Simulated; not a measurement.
# Structure search for LuSc4O

Level of theory: DFT PBE, scalar-relativistic, plane waves, PAW. Settings: cutoff 420 eV, Γ-centred meshes spaced at most about 0.3 Å⁻¹, and about 0.25 Å⁻¹ or finer for metals (2π included), Gaussian smearing. Spin is collinear in cells that carry moments; the others ran without spin or lost their moments.

The zero of energy is the elements' standard structures at the same level (O₂ as a molecule); no fitted shifts are applied.

These are static total energies at zero pressure. Larger cells and other orderings weren't all tried, so the list isn't exhaustive. A magnetic state wasn't ruled out in cells without spin, among them P4/mmm at 20.1 Å³/atom, P4/mmm at 22.0 Å³/atom, Cmmm, F-43m, P4/mmm at 34.1 Å³/atom. The magnetic state reached may not be the lowest.

Invented guesses were relaxed alike, and ends that match in structure, energy and magnetic state were merged. ΔE counts from the first row. Coordination counts Lu or Sc atoms around O (for each partner element, those within 1.25 times its shortest distance or 1.15 times the sum of covalent radii, where it is the nearest in units of that sum or under 1.3; the shortest distance is added where it exceeds 1.18 times the sum of covalent radii). The ends were matched against large subsets of the Crystallography Open Database and the Materials Project, so a missing match doesn't prove that a structure is unreported.

```csv
#,reached from,type and space group,atoms,Å³/atom,coordination,ΔE (meV/atom),gap on mesh (eV),moments,in databases
1,Si4MoW type (P4/mmm),P4/mmm (No. 123),6,20.1,O 8,0,0.00,none,no match
2,random cell,P4/mmm (No. 123),6,22.0,O 8,330,0.00,none,no match
3,LaAlCu4 type (Cmmm),Cmmm (No. 65),6,28.9,O 2,393,0.00,none,no match
4,YbCdNi4 type (F-43m),F-43m (No. 216),6,24.8,O 4 from 3.6 Å,1080,0.00,none,no match
5,CeCo4Cu type (P-6m2),P-6m2 (No. 187),6,26.7,O 3 from 3.3 Å,1356,0.00,"opposed, 0.3 μB",no match
6,AlTlF4 type (P4/mmm),P4/mmm (No. 123),6,34.1,O 8 from 3.8 Å,2113,0.00,none,no match
```

The lowest: Space group P4/mmm (No. 123), tetragonal, a = 3.020 Å, c = 13.244 Å. Lu is surrounded by 4 Lu at 3.02 Å and 8 Sc at 3.42 Å; around Sc on its first site lie 4 Sc at 3.02 Å, 4 Sc at 3.32 Å and 4 Lu at 3.42 Å; around Sc on its second site lie 4 O at 2.56 Å, 1 Sc at 2.83 Å, 4 Sc at 3.02 Å and 4 Sc at 3.32 Å; O is surrounded by 8 Sc at 2.56 Å and 4 O at 3.02 Å. Its energy over the elements is −0.54 eV/atom. Whether it is stable depends on the other phases of the system, which aren't compared here. An observed structure of this formula, if there is one, may be missing.

```yaml
crystal:
  lattice:
    - [3.01984, 0.00000, 0.00000]
    - [0.00000, 3.01984, 0.00000]
    - [0.00000, 0.00000, 13.24407]
  atoms:
    - { symbol: Lu, position: [0.00000, 0.00000, 0.00000] }
    - { symbol: Sc, position: [0.50000, 0.50000, 0.20133] }
    - { symbol: Sc, position: [0.00000, 0.00000, 0.60696] }
    - { symbol: Sc, position: [0.00000, 0.00000, 0.39304] }
    - { symbol: Sc, position: [0.50000, 0.50000, 0.79867] }
    - { symbol: O, position: [0.50000, 0.50000, 0.50000] }
```

The second: Space group P4/mmm (No. 123), tetragonal, a = 3.942 Å, c = 8.511 Å. Lu is surrounded by 8 Sc at 3.44 Å and 4 Lu at 3.94 Å; Sc is surrounded by 2 O at 2.44 Å, 5 Sc at 2.79–2.87 Å and 2 Lu at 3.44 Å; O has 8 Sc at 2.44 Å. Counting Lu or Sc atoms around O, the first and the second both have O 8. Cells relaxed within their symmetry can be saddle points. Some candidate types were left out of the draw beforehand, so a known form may be missing.
